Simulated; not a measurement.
# Relaxation of TiTe

Aim: in TiTe, a structure type of another compound, with these elements put in, relax cell and atoms, then read levels, charges and fields where it ends.

Method: DFT, PBE, with U = 4.5 eV and J = 0.63 eV on Ti d, spin-orbit coupling, plane waves, PAW.

**1. Geometry**

It takes space group Fm-3m (No. 225, cubic). Conventional cell: a = 5.948 Å, b = 5.948 Å, c = 5.948 Å, α = 90.00°, β = 90.00°, γ = 90.00°. Ti (site symmetry m-3m) has 6 Te at 2.97 Å as nearest neighbours. Te (site symmetry m-3m) has 6 Ti at 2.97 Å as nearest neighbours.

Symmetry-reduced, conventional setting; the input below types the cell that was run:

```cif
data_structure
_symmetry_space_group_name_H-M 'Fm-3m'
_symmetry_Int_Tables_number 225
_cell_length_a 5.9482
_cell_length_b 5.9482
_cell_length_c 5.9482
_cell_angle_alpha 90.000
_cell_angle_beta 90.000
_cell_angle_gamma 90.000
_cell_volume 210.45
loop_
_atom_site_label
_atom_site_type_symbol
_atom_site_symmetry_multiplicity
_atom_site_Wyckoff_symbol
_atom_site_fract_x
_atom_site_fract_y
_atom_site_fract_z
_atom_site_occupancy
Ti1 Ti 4 a 0.00000 0.00000 0.00000 1
Te1 Te 4 b 0.50000 0.00000 0.00000 1
```

It starts from an earlier solution of the starting cell (checkpoint.read).

**2. The walk to rest**

The input, input.yaml:

```yaml
crystal:
  lattice:
    - [0.0, 2.97407514, 2.97407514]
    - [2.97407514, 0.0, 2.97407514]
    - [2.97407514, 2.97407514, 0.0]
  atoms:
    - { symbol: Ti, position: [0.0, 0.0, 0.0] }
    - { symbol: Te, position: [0.5, 0.5, 0.5] }
  symmetry: { detect: false }
kpoints:
  mp_grid: { grid: [7, 7, 7], shift: [0, 0, 0] }
magnetization:
  noncollinear: true
  spin_orbit: true
scf:
  occupations: { method: gaussian, width: 0.0669 }
  lower_state_search: "off"
hamiltonian:
  pseudopotentials: { kind: paw_fr }
  xc: pbe
  hubbard:
    projectors: all-electron-ortho-atomic
    sites: [{ species: Ti, l: d, u: 4.5, j: 0.63 }]
basis:
  ecutwfc: 420
  fft_grid_basis: typed
relax:
  max_steps: 60
  cell: { p_target: 0.0 }
  f_tol: 0.03
output:
  forces: true
  stress: true
  eigenvalues: true
  bader: true
  populations: true
  elf: true
  write_potential: true
  volumetric_format: npy
  dos:
    e_range: [-12, 8]
    de: 0.05
    projected: { site_lists: { Te: [Te], Ti: [Ti] } }
    method: { smearing: { sigma: 0.1, scheme: gaussian } }
  write_density: true
checkpoint:
  read: saved_state
```

On the command line:

```bash
$ dft run input.yaml --threads 2 --pin off --max-ram 3584MiB --backend cpu --events-out ev --progress --plain --runs-dir out
```

The program printed, shortened:

```text
Warning: checkpoint.read: basis.xc_grid differs: saved 1, current 2 (points along each axis for each point of the dense box; where the key is left out runs that use forces, runs that use the stress, dielectric runs by a finite field, finite-displacement phonons, runs of [...]
Warning: RAYON_NUM_THREADS=2 ignored (pool sized by the plan → 2); use --threads N
Ti: projections on atomic orbitals take those of the free atom [Ne] 3s2 3p6 3d2 4s2, of charge +0.00 (hamiltonian.pseudopotentials.projection_atoms); the dataset's partial waves leave at most 2.6e-10 of an orbital's norm unspanned inside its sphere
Te: projections on atomic orbitals take those of the free atom [Kr] 4d10 5s2 5p4, of charge +0.00 (hamiltonian.pseudopotentials.projection_atoms); the dataset's partial waves leave at most 2.3e-7 of an orbital's norm unspanned inside its sphere
the start keeps a symmetry that the run doesn't impose, so 2 atoms are moved at random by 1.00e-2 Å, to let the relaxation leave a saddle point. relax.escape_saddle: false keeps them in place
[...]
Pseudopotentials: kind: paw_fr
Pseudopotential: Ti, paw_fr, valence charge 12, recommended cutoff 420 eV (normal), Ti.paw#standard-fr
Pseudopotential: Te, paw_fr, valence charge 16, recommended cutoff 420 eV (normal), Te.paw#standard-fr
Functional definition: PBE
[...]
non-collinear run that drives no moment, with spin-orbit: no starting moment large enough to seed its density (crystal.atoms[].spin), no starting occupations that ask for one, no magnetisation constraint and no magnetic field, so the semilocal B_xc is pinned to zero
Crystal: 2 atoms, lattice volume = 52.612 Å³
Basis set: ecut = 420 eV, 965 PW (Γ), exchange–correlation on 60×60×60 points (8 copies of the dense FFT grid, shifted against one another)
Bands: 36, of which v1, the nominal top of the filled ones, is band 28 counted from 1 (27 counted from 0)
Symmetry: 1 space group operations + 1 with time reversal
k-points: 172 of 343 (time reversal used)
Projection manifold: j_resolved (fully-relativistic pseudo-atomic orbitals)
[...]
SCF iter   1: F=—  HF=-9480.251323 eV  |F-HF|=—  |Δ(HF+E_count)|=         —  Δρ=2.88e-3  dr2=4.10e-4  dr2_m=0.00e0 (ungated)  ethr=1.73e-6  |M|=0.00e0 ∫|m|=0.00e0 μB  |m|>n=0.0e0 m-floor=0.0e0 τ_xc=0.0e0  β_m=0.30  ⟨swp⟩=2.9  Hψ=48060  notcnv=0
[...]
Projection manifold: j_resolved (fully-relativistic pseudo-atomic orbitals)
[...]
relax step   1: F+E_penalty+E_count = -9480.26203869 eV  Δ(F+E_penalty+E_count) = +0.000e0 eV  max|allowed force component| = 6.595e-2 eV/Å  Δτ_max = 0.0000 Å  P = +1.220 GPa  Ω = 52.612 Å³  (6 SCF iters, dr2 threshold 1.00e-7 eV, accepted)
[...]
relax step   2: F+E_penalty+E_count = -9480.26667097 eV  Δ(F+E_penalty+E_count) = -4.632e-3 eV  max|allowed force component| = 7.220e-3 eV/Å  Δτ_max = 0.0111 Å  P = -0.416 GPa  Ω = 54.389 Å³  energy of the carried Pulay correction = -1.984e-4 eV  (7 SCF iters, dr2 threshold 2.00e-7 eV, accepted)
[...]
Projection manifold: j_resolved (fully-relativistic pseudo-atomic orbitals)
```

**3. The output, continued**

Output, continued:

```text
iter 1 solved again at ethr=8.12e-7 eV; its pass at ethr=3.10e-3 eV (dr2=2.27e-4 eV) is discarded
SCF iter   1: F=—  HF=-9480.267380 eV  |F-HF|=—  |Δ(HF+E_count)|=         —  Δρ=4.16e-4  dr2=1.81e-4  dr2_m=0.00e0 (ungated)  ethr=8.12e-7  |M|=0.00e0 ∫|m|=0.00e0 μB  |m|>n=0.0e0 m-floor=0.0e0 τ_xc=0.0e0  β_m=0.30  ⟨swp⟩=2.1  Hψ=28196  notcnv=0
preconditioner: auto → none  [insulator: Δε(μ)=1.780 eV  Ē_g=6.666 eV  σ=0.067 eV  W_gap=1.00  n_scr=14 (ndim 8)  ℏωp=16.0 eV  f_vac=0.000  D(μ)=0.00/eV (n_scr^D=0)  ε∞_Penn≈6.8]
SCF iter   2: F=—  HF=-9480.267350 eV  |F-HF|=—  |Δ(HF+E_count)|=   3.00e-5  Δρ=2.06e-4  dr2=1.33e-5  dr2_m=0.00e0 (ungated)  ethr=6.46e-7  |M|=0.00e0 ∫|m|=0.00e0 μB  |m|>n=0.0e0 m-floor=0.0e0 τ_xc=0.0e0  β_m=0.34  ⟨swp⟩=2.0  Hψ=7598  notcnv=0
SCF iter   3: F=—  HF=-9480.267356 eV  |F-HF|=—  |Δ(HF+E_count)|=   5.86e-6  Δρ=1.10e-4  dr2=3.91e-6  dr2_m=0.00e0 (ungated)  ethr=4.74e-8  |M|=0.00e0 ∫|m|=0.00e0 μB  |m|>n=0.0e0 m-floor=0.0e0 τ_xc=0.0e0  β_m=0.49  ⟨swp⟩=2.2  Hψ=8402  notcnv=0
SCF iter   4: F=—  HF=-9480.267361 eV  |F-HF|=—  |Δ(HF+E_count)|=   5.10e-6  Δρ=1.57e-5  dr2=6.39e-8  dr2_m=0.00e0 (ungated)  ethr=7.14e-10  |M|=0.00e0 ∫|m|=0.00e0 μB  |m|>n=0.0e0 m-floor=0.0e0 τ_xc=0.0e0  β_m=0.57  ⟨swp⟩=8.8  Hψ=43192  notcnv=0
SCF iter   5: F=-9480.267362 eV  HF=-9480.267362 eV  |F-HF|=2.09e-8  |Δ(HF+E_count)|=   2.60e-7  Δρ=3.36e-6  dr2=3.81e-9  dr2_m=0.00e0 (ungated)  ethr=2.28e-10  |M|=0.00e0 ∫|m|=0.00e0 μB  |m|>n=0.0e0 m-floor=0.0e0 τ_xc=0.0e0  ⟨swp⟩=8.2  Hψ=31274  notcnv=0
SCF 4 converged in 5 iterations: F = -9480.267362 eV  dr2 = 3.81e-9
relax step   3: F+E_penalty+E_count = -9480.26736169 eV  Δ(F+E_penalty+E_count) = -6.907e-4 eV  max|allowed force component| = 8.212e-4 eV/Å  Δτ_max = 0.0014 Å  P = -0.022 GPa  Ω = 53.930 Å³  energy of the carried Pulay correction = -1.479e-4 eV  (5 SCF iters, dr2 threshold 2.00e-7 eV, accepted)
Projection manifold: j_resolved (fully-relativistic pseudo-atomic orbitals)
Initial wavefunctions: pseudopotential atomic-orbital guess (no wavefunctions were taken with the density)
iter 1 solved again at ethr=3.72e-7 eV; its pass at ethr=3.10e-3 eV (dr2=1.04e-4 eV) is discarded
SCF iter   1: F=—  HF=-9480.267247 eV  |F-HF|=—  |Δ(HF+E_count)|=         —  Δρ=2.11e-4  dr2=5.29e-7  dr2_m=0.00e0 (ungated)  ethr=3.72e-7  |M|=0.00e0 ∫|m|=0.00e0 μB  |m|>n=0.0e0 m-floor=0.0e0 τ_xc=0.0e0  β_m=0.30  ⟨swp⟩=3.2  Hψ=50378  notcnv=0
preconditioner: auto → none  [insulator: Δε(μ)=1.789 eV  Ē_g=6.671 eV  σ=0.067 eV  W_gap=1.00  n_scr=14 (ndim 8)  ℏωp=16.0 eV  f_vac=0.000  D(μ)=0.00/eV (n_scr^D=0)  ε∞_Penn≈6.7]
SCF iter   2: F=—  HF=-9480.267375 eV  |F-HF|=—  |Δ(HF+E_count)|=   1.28e-4  Δρ=1.47e-4  dr2=2.54e-7  dr2_m=0.00e0 (ungated)  ethr=1.89e-9  |M|=0.00e0 ∫|m|=0.00e0 μB  |m|>n=0.0e0 m-floor=0.0e0 τ_xc=0.0e0  β_m=0.62  ⟨swp⟩=1.9  Hψ=7554  notcnv=0
SCF iter   3: F=—  HF=-9480.267497 eV  |F-HF|=—  |Δ(HF+E_count)|=   1.22e-4  Δρ=1.01e-5  dr2=2.71e-8  dr2_m=0.00e0 (ungated)  ethr=9.07e-10  |M|=0.00e0 ∫|m|=0.00e0 μB  |m|>n=0.0e0 m-floor=0.0e0 τ_xc=0.0e0  β_m=0.58  ⟨swp⟩=2.1  Hψ=8034  notcnv=0
SCF iter   4: F=—  HF=-9480.267498 eV  |F-HF|=—  |Δ(HF+E_count)|=   3.58e-7  Δρ=1.91e-6  dr2=2.35e-9  dr2_m=0.00e0 (ungated)  ethr=9.69e-11  |M|=0.00e0 ∫|m|=0.00e0 μB  |m|>n=0.0e0 m-floor=0.0e0 τ_xc=0.0e0  β_m=0.79  ⟨swp⟩=2.2  Hψ=9254  notcnv=0
SCF iter   5: F=—  HF=-9480.267498 eV  |F-HF|=—  |Δ(HF+E_count)|=   3.00e-8  Δρ=1.02e-6  dr2=1.05e-9  dr2_m=0.00e0 (ungated)  ethr=8.40e-12  |M|=0.00e0 ∫|m|=0.00e0 μB  |m|>n=0.0e0 m-floor=0.0e0 τ_xc=0.0e0  β_m=0.90  ⟨swp⟩=2.2  Hψ=10338  notcnv=0
SCF iter   6: F=—  HF=-9480.267498 eV  |F-HF|=—  |Δ(HF+E_count)|=   3.29e-8  Δρ=1.32e-6  dr2=1.07e-9  dr2_m=0.00e0 (ungated)  ethr=3.73e-12  |M|=0.00e0 ∫|m|=0.00e0 μB  |m|>n=0.0e0 m-floor=0.0e0 τ_xc=0.0e0  β_m=0.95  ⟨swp⟩=2.7  Hψ=10947  notcnv=0
SCF iter   7: F=—  HF=-9480.267498 eV  |F-HF|=—  |Δ(HF+E_count)|=   2.67e-8  Δρ=8.49e-7  dr2=5.40e-10  dr2_m=0.00e0 (ungated)  ethr=3.73e-12  |M|=0.00e0 ∫|m|=0.00e0 μB  |m|>n=0.0e0 m-floor=0.0e0 τ_xc=0.0e0  β_m=0.83  ⟨swp⟩=3.0  Hψ=11510  notcnv=0
SCF iter   8: F=—  HF=-9480.267498 eV  |F-HF|=—  |Δ(HF+E_count)|=  1.82e-11  Δρ=3.70e-7  dr2=9.67e-11  dr2_m=0.00e0 (ungated)  ethr=1.93e-12  |M|=0.00e0 ∫|m|=0.00e0 μB  |m|>n=0.0e0 m-floor=0.0e0 τ_xc=0.0e0  β_m=0.88  ⟨swp⟩=2.0  Hψ=10664  notcnv=0
SCF iter   9: F=-9480.267498 eV  HF=-9480.267498 eV  |F-HF|=1.46e-11  |Δ(HF+E_count)|=  1.46e-11  Δρ=1.25e-7  dr2=3.19e-12  dr2_m=0.00e0 (ungated)  ethr=1.00e-12  |M|=0.00e0 ∫|m|=0.00e0 μB  |m|>n=0.0e0 m-floor=0.0e0 τ_xc=0.0e0  ⟨swp⟩=4.5  Hψ=26572  notcnv=0
SCF 5 converged in 9 iterations: F = -9480.267498 eV  dr2 = 3.19e-12
relax step   4: F+E_penalty+E_count = -9480.26749776 eV  Δ(F+E_penalty+E_count) = -1.361e-4 eV  max|allowed force component| = 7.924e-4 eV/Å  Δτ_max = 0.0000 Å  P = -0.023 GPa  Ω = 53.930 Å³  stress off target by 2.71e-2 GPa  SCF on the basis re-selected at this cell (its energy is not comparable with the rows above)  (9 SCF iters)
basis re-selected at this cell: Δ(F+E_penalty+E_count) = -1.361e-4 eV, ΔP = -0.002 GPa vs the last step (what re-selecting the basis moved, of the pressure what is left beyond the Pulay correction that the steps carried, after the strain that the cell walked since its last selection, with what the two solves' SCF thresholds leave and, on support functions, any second-order correction that the steps lacked; it is no measure of the basis error at this ecutwfc). This SCF's stress stands 2.71e-2 GPa from its target on what of the cell is left free (relax.cell.stress_tol is 5.00e-2 GPa) and its largest allowed force component is 7.92e-4 eV/Å (relax.f_tol is 3.00e-2 eV/Å): within both
WARN: the relaxation ended near the 96 symmetry operations of its rattled start. A stable structure does so, and so can a saddle point along a move or strain that wasn't checked. `relax.random_displacement` or `relax.escape_saddle: true` tries the moves, and a distorted `crystal.lattice` a strain
SCF converged after 9 iterations
Magnetization: |M| = 0.0000 μB,  M = (+0.0000, +0.0000, +0.0000) μB
Absolute magnetization: 0.0000 μB (∫|m|)
  site 0: m = (+0.0000, +0.0000, +0.0000) μB, |m| = 0.0000 μB  (R = 1.24 Å)
  site 1: m = (+0.0000, +0.0000, +0.0000) μB, |m| = 0.0000 μB  (R = 1.24 Å)
Free energy (F): -9480.267498 eV
Harris-Foulkes:  -9480.267498 eV  (|F-HF|=1.46e-11)
Internal energy: -9480.267498 eV  (E = F + TS)
E sigma→0 (E₀):  -9480.267498 eV
Fermi energy:    10.490862 eV
--- Per-component energies (eV) ---
  E_band       = -442.732953
  E_kinetic    = 450.847620
  E_local      = -2176.546327  (includes V_loc(G=0)·N_el)
  E_nonlocal   = -296.681860
  E_hartree    = 1179.854272
  E_xc         = -220.042558
  E_vxc        = -223.763683  (∫ρ·V_xc dr)
  E_hubbard    = 1.399846  (on-site DFT+U / exact-exchange correction)
  E_vhub       = -2.338989  (the Hubbard potential's part of the band-sum identity)
  E_paw        = -5715.116134  (= ΣΔE_a)
  E_vpaw       = -553.958164  (= ΣTr[D̂ρ^β])
  E_aug_tail   = -0.000083  (compensation charges beyond the density's cutoff)
  E_ewald      = -2703.982274
  E_smearing   = -0.000000  (= −TS)
  E_closure    = 0.000000  (closes the sum)
  Σ components = -9480.267498   (vs F -9480.267498, Δ=0.00e0)
--- DFT+U+J on-site energies (Liechtenstein; fll double counting; per corrected site; eV) ---
  site 0 (l=d): U=4.5000  J=0.6300  Tr N=2.6556  E_int=11.018464  E_dc=9.618617  E_U=1.399846
--- Hubbard shell moments (per corrected site; Tr N, ν in electrons; μ in μ_B) ---
  shell 0: Tr N=2.6556  μ_S=(+0.0000, -0.0000, +0.0000)  μ_L=(+0.0000, -0.0000, -0.0000)  μ=(+0.0000, -0.0000, -0.0000)  ν=0.8708 along (-0.023, -0.000, +1.000)
--- Forces (eV/Å), atoms counted from 1 ---
  atom   1  Ti     0.00004734     0.00079223     0.00030310
  atom   2  Te    -0.00004736    -0.00079265    -0.00030324
  max |Σ_I F_I| component: 4.12e-7 eV/Å
--- Stress (GPa, compression-positive) ---
       -0.020936       0.000043       0.000014
        0.000043      -0.027126       0.000297
        0.000014       0.000295      -0.021717
  P = ⅓ Tr σ = -0.0233 GPa (-0.233 kbar)
--- Band table (eV; the first three rows and the last of 172) ---
  k-point 0: bands = ["-47.3504", "-47.3504", "-27.2896", "-27.2896", "-27.2890", "-27.2890", "-25.8300", "-25.8300", "-25.8289", "-25.8289", "-25.8192", "-25.8192", "-24.0666", "-24.0666", "-23.4211", "-23.4211", "-23.4045", "-23.4045", "-2.0136", "-2.0136", "8.3003", "8.3003", "8.6478", "8.6478", "9.5907", "9.5907", "9.5961", "9.5961", "11.3854", "11.3854", "11.4972", "11.4972", "11.8373", "11.8373", "11.8495", "11.8495"]
  k-point 1: bands = ["-47.3503", "-47.3503", "-27.2898", "-27.2898", "-27.2890", "-27.2890", "-25.8306", "-25.8306", "-25.8294", "-25.8294", "-25.8190", "-25.8190", "-24.0666", "-24.0666", "-23.4216", "-23.4216", "-23.4048", "-23.4048", "-1.8510", "-1.8510", "7.5926", "7.5929", "8.4879", "8.4880", "8.8148", "8.8149", "9.3039", "9.3043", "11.6434", "11.6435", "11.8330", "11.8333", "12.1099", "12.1102", "12.2939", "12.2940"]
  k-point 2: bands = ["-47.3500", "-47.3500", "-27.2903", "-27.2903", "-27.2891", "-27.2891", "-25.8324", "-25.8324", "-25.8301", "-25.8301", "-25.8188", "-25.8188", "-24.0668", "-24.0668", "-23.4231", "-23.4231", "-23.4052", "-23.4052", "-1.4312", "-1.4312", "5.9996", "5.9997", "7.9876", "7.9878", "8.2887", "8.2889", "9.2404", "9.2406", "12.0039", "12.0040", "12.0757", "12.0758", "13.0116", "13.0118", "13.2258", "13.2259"]
  k-point 171: bands = ["-47.3496", "-47.3496", "-27.2906", "-27.2906", "-27.2889", "-27.2889", "-25.8335", "-25.8335", "-25.8302", "-25.8302", "-25.8185", "-25.8185", "-24.0679", "-24.0679", "-23.4252", "-23.4252", "-23.4066", "-23.4066", "-0.8807", "-0.8807", "4.9353", "4.9353", "7.2445", "7.2446", "7.8142", "7.8142", "9.3671", "9.3671", "12.3021", "12.3022", "12.4722", "12.4723", "13.0328", "13.0329", "13.6027", "13.6031"]
Occupation matrices written to <dir>
--- Relaxed structure (3 steps of the walk, 3 accepted, 1 SCFs on fresh bases) ---
  F+E_penalty+E_count = -9480.26749776 eV   max|allowed force component| = 7.924e-4 eV/Å   (the final SCF, on the basis selected at the relaxed cell)
  cell:  # Å, volume = 53.9302 Å³
    - [-4.7133612232162705e-6, 2.9990595551842447, 2.998504511849517]
    - [2.998504516437694, -2.8009346007679918e-5, 2.998527807834302]
    - [2.998502084691828, 2.9990804194231635, -2.5577600141885317e-5]
  atoms:
    - { symbol: Ti, position: [-0.00014952162519445633, 0.0005069770247727707, -4.405301582314716e-5] }
    - { symbol: Te, position: [0.49990638123170655, 0.5004834212722118, 0.49998455389795393] }
--- Löwdin populations: 2 sites ---
  site symbol       q [e]
     0     Ti     11.2175
     1     Te     16.6715
  spilling = 0.003964 (of n_electrons = 28.000000)
--- Bader charges: 2 sites ---
  site symbol  charge [e]  shift [e]  m_x [muB]  m_y [muB]  m_z [muB]
     0     Ti      1.2943     0.0036     0.0000     0.0000     0.0000
     1     Te     -1.2943     0.0036     0.0000     0.0000     0.0000
  estimated error of the sums over rays = 1.6e-4 e
```

Run time: 5.3 min. Hardware: 2 threads of Arm Neoverse V1, shared host; peak memory 1.2 GiB.

Relaxation path:

```tsv
step	energy from step 1 (eV/cell)	largest force component (eV/Å)	pressure (GPa)	volume (Å³)
1	0.0000	0.0660	1.22	52.61
2	-0.0046	0.0072	-0.42	54.39
3	-0.0053	0.0008	-0.02	53.93
4	-0.0055	0.0008	-0.02	53.93
```

Step 1 is the start, which the program shook by about 0.01 Å to leave a possible saddle point. Step 4 repeats the geometry before on a plane-wave basis chosen anew for that cell, so the energy can jump there without any move; the table keeps such jumps.

| input's cell | before | after | change |
| --- | --- | --- | --- |
| a (Å) | 4.206 | 4.241 | +0.8 % |
| b (Å) | 4.206 | 4.241 | +0.8 % |
| c (Å) | 4.206 | 4.241 | +0.8 % |
| volume (Å³/atom) | 26.31 | 26.97 | +2.5 % |

**4. Total and projected density of states**

Counts of states in windows (eV from the Fermi level; Gaussian smearing of 0.1 eV), total and projected:

```tsv
from	to	total	Te p	Ti s	Ti d
-6.0	-5.0	0.64	0.43	0.13	0.06
-5.0	-4.0	1.33	1.01	0.14	0.12
-4.0	-3.0	1.71	1.31	0.06	0.29
-3.0	-2.0	2.15	1.52	0.02	0.57
-2.0	-1.0	2.12	0.52	0.04	1.53
-1.0	0.0	0.05	0.02	0.00	0.03
0.0	1.0	0.02	0.00	0.00	0.02
```

On the mesh the valence top lies at -0.89 eV and the conduction bottom at 0.89 eV on this scale. The bands computed are complete only to about 1.4 eV above the Fermi level.

**5. Charges**

By element, from the tables in the log (a charge is positive for electrons lost): Löwdin charges also hold the electrons that the projection spills.

```tsv
element	atoms	Bader charge (e)	Bader volume (Å³)	Löwdin charge (e)
Ti	1	+1.29	15.0	+0.78
Te	1	-1.29	38.9	-0.67
```

Löwdin charges rest on a small set of atomic orbitals that misses 0.4 % of the electrons, so they need not add up to the cell's charge and can differ from Bader's even in sign.

**6. Fields in real space**

Maps in the plane spanned by a and c at height 0.001 along b (axes of the input's cell), one cell: a runs left to right (13 points from zero), c bottom to top (13 points), 60° apart. Near the nuclei they are pseudo-fields.

Valence density. Ten steps from '0' (0.07 e/Å³) to '9' (10.30 e/Å³), finer at the low end (step k begins (100^(k/10) - 1)/99 of the way up):
```
9984100000148
7874100000014
2442100000001
0111000000000
0000000000000
0000000000000
0000000000000
0000000000000
0000000000111
2100000001244
7410000001478
9841000001489
9972000000279
```

ELF less spin currents. Ten even steps from '0' (0.01) to '9' (0.69):
```
4596112221169
9996112332116
3663113444311
1111112455421
1111112345432
1223221234432
1234432122322
1234443211111
1124444211111
3113444311366
9611233211699
4961122211695
0493111111394
```

Atoms within 0.2 Å of the plane, in fractions of a and c: Ti at (1.00, 1.00).

Along short contacts, where the density is least:

```tsv
contact	length (Å)	minimum at (fraction)	density (e/Å³)	ELF less spin currents
Ti1–Te2	2.998	0.40	0.174	0.08
```

**7. Results**

| quantity | value |
| --- | --- |
| moves | 2 |
| energy gained | 2.7 meV/atom |
| largest move | 0.00 Å |
| space group (0.01 Å), before / after | Fm-3m / Fm-3m |
| cell | a = 4.241 Å, b = 4.241 Å, c = 4.241 Å, α = 60.00°, β = 59.99°, γ = 60.00° |
| volume | 26.97 Å³/atom (+2.5 %) |
| pressure at the end | -0.02 GPa |
| gap (mesh) | 1.79 eV, direct |
| Bader charges | Ti +1.29, Te -1.29 e |

What this shows: The volume grew by 2.5 %, and the atoms end where they began within the cell; the energy fell by 2.7 meV per atom. It is gapped: 1.79 eV, direct at the points sampled. Ti loses most charge (+1.29 e on average) and Te gains most (-1.29 e).

Limits of this run: the program displaced the start to leave a saddle point; started without moments under time reversal, so no moment could form.
